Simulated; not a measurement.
## ThCr2Si2-type BaMn2P2

The computed numbers are results of PBE, scalar-relativistic (collinear spin) in a plane-wave PAW code at 420 eV, Γ-centred 10×10×10 mesh, 0.05 eV Gaussian smearing; PAW files: the program's generated set soft_2.

```xyz
5
Lattice="-1.8997 1.8997 6.4216 1.8997 -1.8997 6.4216 1.8997 1.8997 -6.4216" Properties=species:S:1:pos:R:3 pbc="T T T"
Ba    0.0000    0.0000    0.0000
Mn    0.0000    1.8997    3.2108
Mn    1.8997    0.0000    3.2108
P     0.0000    0.0000    4.4661
P     0.0000    0.0000    8.3770
```

The start was a prototype's sites filled with these elements; the Crystallography Open Database holds the compound in this structure.

Magnetic state: ferromagnetic, site spin moments Mn 1.49; P -0.07 μB.

The run above is the reference. The same cell was run again with other input settings; several of them aren't fit for production, so the rows show the settings' effect and aren't properties of the material.

| keys changed | outcome | ΔE (meV/atom) | P (GPa) | gap on the mesh (eV) | cell moment (μB) | largest force component (eV/Å) | SCF iterations | rough core-seconds | new warnings |
| --- | --- | --- | --- | --- | --- | --- | --- | --- | --- |
| none (reference) | converged | 0.0 | 0.0 | metal | 2.94 | 0.000 | – | – | – |
| hamiltonian.pseudopotentials: {"kind": "paw", "source": "jth"} | converged | – | 0.9 | metal | 2.92 | 0.013 | 11 | 70 | cutoff below recommended; radial quadrature taken |
| scf.eigensolver.kind: "davidson" | converged | 0.0 | 0.0 | metal | 2.94 | 0.000 | 15 | 80 | – |
| accuracy: "low"; scf.initial_density.chi_scale: 0.0; scf.lower_state_search: "standard" | converged | 0.0 | 0.0 | metal | 2.94 | 0.000 | 15 | 70 | – |

These changes also left energy (to 0.1 meV/atom), pressure, gap, moment and forces as in the reference: basis.xc_grid: 4 | scf.algorithm: "density_mixing".

ΔE is the energy with the smearing extrapolated to zero. It is left out where the change alters the Hamiltonian or the spin treatment. The varied runs start from atomic densities (corrected by the program's trained start where that serves), with the default search for lower states unless a row changes it, while the reference went on from a saved state, so a magnet may end in another state whatever the setting.

What happens with these changes: basis.ecutwfc: 420 → "14.7 Ry"; hamiltonian.xc: "pbe" → "pbesol"?

outcome converged, P (GPa) -0.8, gap on the mesh (eV) metal, cell moment (μB) 3.15, largest force component (eV/Å) 0.175, SCF iterations 14, rough core-seconds 27, new warnings cutoff below recommended.

Other pseudopotential files need their own cutoff; where it is too low, pressure and moments show the cutoff and not the files.

3 further runs (cut off, refused for memory, with changed atoms or starts, or in doubt) are left out.

Of the reference: Scalar-relativistic only: spin–orbit splittings of the heavy atoms' levels are missing. Site moments are of spin, integrated over atomic spheres. The moments were started parallel, and the real magnetic order may be another. The relaxed cell is 13 % smaller in volume than the cell of this structure in the Crystallography Open Database (21.29 Å³/atom, 1980). A miss this large may not be the functional's alone: the entry can be off stoichiometry, of another temperature or inexact.

Hardware for the timed runs behind this: 4 threads of Arm Neoverse V1. The hosts were shared, and the program was a development build.
